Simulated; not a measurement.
input.yaml

```yaml
crystal:
  lattice:
    - [14.0, 0.0, 0.0]
    - [0.0, 14.4, 0.0]
    - [0.0, 0.0, 14.8]
  atoms:
    - { symbol: Pb, position: [0.5, 0.5, 0.5], spin: 2.0 }
  symmetry: { detect: false, time_reversal: true }
hamiltonian:
  xc: rpbe
  pseudopotentials:
    kind: paw
    paw:
      Pb: "pseudopotentials/Pb.paw"
basis:
  ecutwfc: 420
  fft_grid_basis: typed
kpoints:
  mp_grid: { grid: [1, 1, 1], shift: [0, 0, 0] }
magnetization:
  spin_polarized: true
scf:
  occupations: { method: fermi_dirac, width: 0.01 }
output:
  write_density: true
  write_potential: true
  elf: true
  volumetric_format: npy
```

Terminal output

```
Engine: dft, aarch64-unknown-linux-gnu
Pseudopotentials: kind: paw
Pseudopotential: Pb, paw, valence charge 14, recommended cutoff 420 eV (normal) 
Functional definition: RPBE
  parameter kappa = 0.804
  parameter beta = 0.06672455060314922
  exchange = rpbe_x(kappa = kappa, mu = beta*pi^2/3)
  correlation = pbe_c(beta = beta)
Crystal: 1 atoms, lattice volume = 2983.680 Å³
Basis set: ecut = 420 eV, 58327 PW (Γ)
Bands: 12, of which v1, the nominal top of the filled ones, is band 7 counted from 1 (6 counted from 0)
Symmetry: 1 space group operations
k-points: 1
Non-local potential: Pb, projectors of the file, l = 0: 2, l = 1: 2, l = 2: 2, l = 3: 2
PAW form: soft (Blöchl's): semilocal exchange-correlation on the pseudo side does not see the compensation charge
PAW frozen core: Pb, regenerated for the run's functional, and the local potential with it (the file was generated under x = pbe(κ = 0.804, μ = 0.2195149727645171), c = pbe(β = 0.06672455060314922))
PAW one-centre angular grid: Pb, 590 points (default); XC on 64 Gauss nodes
Initial density: superposition of atomic densities (neutral atoms: chi_scale 0, normalization atom)
Starting moments: Σ|m| = 2 μB on 1 of 1 site
Initial wavefunctions: pseudopotential atomic-orbital guess
Functional: x = rpbe, c = pbe(β = 0.06672455060314922)
iter 1 solved again at ethr=1.22e-5 eV; its pass at ethr=3.10e-3 eV (dr2=1.71e-3 eV) is discarded
SCF iter   1: F=—  HF=-11918.513505 eV  |F-HF|=—  |Δ(HF+E_count)|=         —  Δρ=7.14e-3 (↑6.97e-3 ↓7.14e-3)  dr2=1.88e-3  dr2_m=1.36e0  M=2.000 μB ∫|m|=2.000 μB  β_m=0.30  ethr=1.22e-5  ⟨swp⟩=6.0  Hψ=269  notcnv=0
spin=Collinear: Resta preconditioning applied to the charge; magnetization (m = ρ↑ − ρ↓) channel mixes plain (no charge-response kernel on spin).
SCF iter   2: F=—  HF=-11918.824340 eV  |F-HF|=—  |Δ(HF+E_count)|=   3.11e-1  Δρ=5.08e-3 (↑5.02e-3 ↓5.08e-3)  dr2=5.23e-4  dr2_m=6.98e-1  M=2.000 μB ∫|m|=2.000 μB  β_m=0.30  ethr=1.22e-5  ⟨swp⟩=7.0  Hψ=76  notcnv=0
spin-set hold released at iteration 2 (site moments show no strong build): the magnetisation degrees of freedom join the quasi-Newton model from the next iteration; the mixer history was kept
SCF iter   3: F=—  HF=-11918.979757 eV  |F-HF|=—  |Δ(HF+E_count)|=   1.55e-1  Δρ=3.63e-3 (↑3.63e-3 ↓3.61e-3)  dr2=6.77e-5  dr2_m=3.58e-1  M=2.000 μB ∫|m|=2.000 μB  β_m=0.06  ethr=3.74e-6  ⟨swp⟩=7.0  Hψ=74  notcnv=0
SCF iter   4: F=—  HF=-11919.035269 eV  |F-HF|=—  |Δ(HF+E_count)|=   5.55e-2  Δρ=2.92e-3 (↑2.92e-3 ↓2.90e-3)  dr2=1.58e-4  dr2_m=2.32e-1  M=2.000 μB ∫|m|=2.000 μB  β_m=0.31  ethr=4.83e-7  ⟨swp⟩=4.5  Hψ=62  notcnv=0
SCF iter   5: F=—  HF=-11919.132331 eV  |F-HF|=—  |Δ(HF+E_count)|=   9.71e-2  Δρ=6.54e-4 (↑6.54e-4 ↓5.79e-4)  dr2=4.50e-4  dr2_m=1.04e-2  M=2.000 μB ∫|m|=2.000 μB  β_m=0.66  ethr=4.83e-7  ⟨swp⟩=7.5  Hψ=99  notcnv=0
...
iteration 16: the least curvature of the free energy that was read at this close is 0.008 (0.643 in the run's own bands): near zero (its residual is 0.003), and the free energy falls along no way that was tried (none was if the reading's last walks met no value under 0.05)
The result is that of the SCF that stage 1 started: 0.019 eV lower in free energy than the state whose close was followed first; 16 iterations were spent on what was left
WARN: The output density's exchange-correlation potential varies sharply where the density is thin. Do not read a vacuum level from v_tot or v_xc, or from such a field of the output density. On a cell that repeats whose density bears no net charge and no dipole along the vacuum's axis use v_es (v_loc + v_h of the components); under efield.dipole_correction with no amplitude use v_es + v_field, which holds any external_charges[].barrier, or the levels of the report's work_function block, which leave it out; under a non-zero efield.amplitude the vacuum is tilted and has no level; on a cell that repeats and bears such a dipole with no correction it is tilted too, and efield.dipole_correction with no amplitude gives each side of its ramp a level where efield: is served; in a cell that repeats whose density bears a net charge (total_charge, or a fill off its count) it is curved and has none; of a slab under crystal.periodic whose density bears no net charge use v_es, which has a level on each side, short of where the two are joined; of another it falls or rises all the way out and has none; of a slab beside external_charges read slab_vacuum_level instead, which it has where they leave it neutral. The grid or the basis barely resolves most such structure, and the values can differ between equally converged runs; as a rule a tighter scf.convergence.dr2_threshold does not remove it. Where the density itself ripples (under the LDA too) a higher basis.ecutwfc lessens it. The files hold the spikes' plane waves up to the density's cutoff. Files: v_tot_of_output_density and the like, and their columns of v_z.tsv (output.write_potential); v_xc_of_output_density and the like, and their columns of v_comp_z.tsv (output.write_potential_components). Measured: with its Gaussian average of σ = 0.25 Å subtracted twice, the exchange-correlation potential is over 0.1 eV at 7061 of the grid points where the equally averaged density (valence and model cores) is under 1e-3 e/Å³, and 3.96 eV at the most among them, at an averaged density of 2.8e-4 e/Å³. The input density's (outcome.potential() and, of a run that writes arrays, v_tot and v_xc) is over 0.1 eV, so measured, at 7049 points of its own thin density, 3.96 eV at the most. See output.write_potential in the manual, Limitations
SCF converged after 16 iterations
Stability not told: the SCF's own minimisation came to no verdict on its close; the lowest value that the minimisation read is 1.1e-2 (residual 1.6e-4): no lower mode is shown, and none is ruled out
Magnetization: 2.0000 μB (8.0000 up, 6.0000 down)
Absolute magnetization: 2.0285 μB (∫|ρ↑−ρ↓|, with the PAW one-centre terms)
Spin contamination: 0.0020 ħ² per cell (⟨S²⟩ above its minimum at these occupations)
Per-site moments (μB) at R_I (Å): [(1.9997716015290097, 5.775)]
Free energy (F): -11919.157135 eV
Harris-Foulkes:  -11919.157135 eV  (|F-HF|=7.29e-9)
Internal energy: -11919.156817 eV  (E = F + TS)
E sigma→0 (E₀):  -11919.156976 eV
Entropy (-TS):   -0.000317 eV (-0.317 meV/atom)
Fermi energy:    -3.648202 eV
--- Per-component energies (eV) ---
  E_band       = -239.191238
  E_kinetic    = 286.949347
  E_local      = -2863.868857  (includes V_loc(G=0)·N_el)
  E_nonlocal   = 349.405714
  E_hartree    = 1225.838029
  E_xc         = -219.093838
  E_vxc        = -129.031420  (∫ρ·V_xc dr)
  E_paw        = -10420.563641  (= ΣΔE_a)
  E_vpaw       = -334.320821  (= ΣTr[D̂ρ^β])
  E_aug_tail   = 0.000049  (compensation charges beyond the density's cutoff)
  E_ewald      = -277.901696
  E_core_change = 0.078076  (= ΣΔE_core)
  E_smearing   = -0.000317  (= −TS)
  E_closure    = 0.000000  (closes the sum)
  Σ components = -11919.157135   (vs F -11919.157135, Δ=0.00e0)
--- Band table (eV) ---
  k-point 0 ↑: bands = ["-21.1258", "-21.0421", "-21.0421", "-20.7532", "-20.7532", "-12.1076", "-3.7167", "-3.7167", "-3.5866", "-0.6446", "0.3605", "0.3894"]
  k-point 0 ↓: bands = ["-21.0356", "-20.8941", "-20.8941", "-20.5134", "-20.5134", "-11.0835", "-2.9823", "-2.2843", "-2.2843", "0.0153", "0.6658", "0.8029"]
```

Launched by

```sh
dft run input.yaml --threads 4 --pin off --max-ram 8192MiB --backend cpu --events-out ev --progress --plain --runs-dir out
```

On 4 threads of Arm Neoverse V1 (shared host) this took about 85 s of wall time and 320 s of CPU time, with 1.6 GiB at the peak.
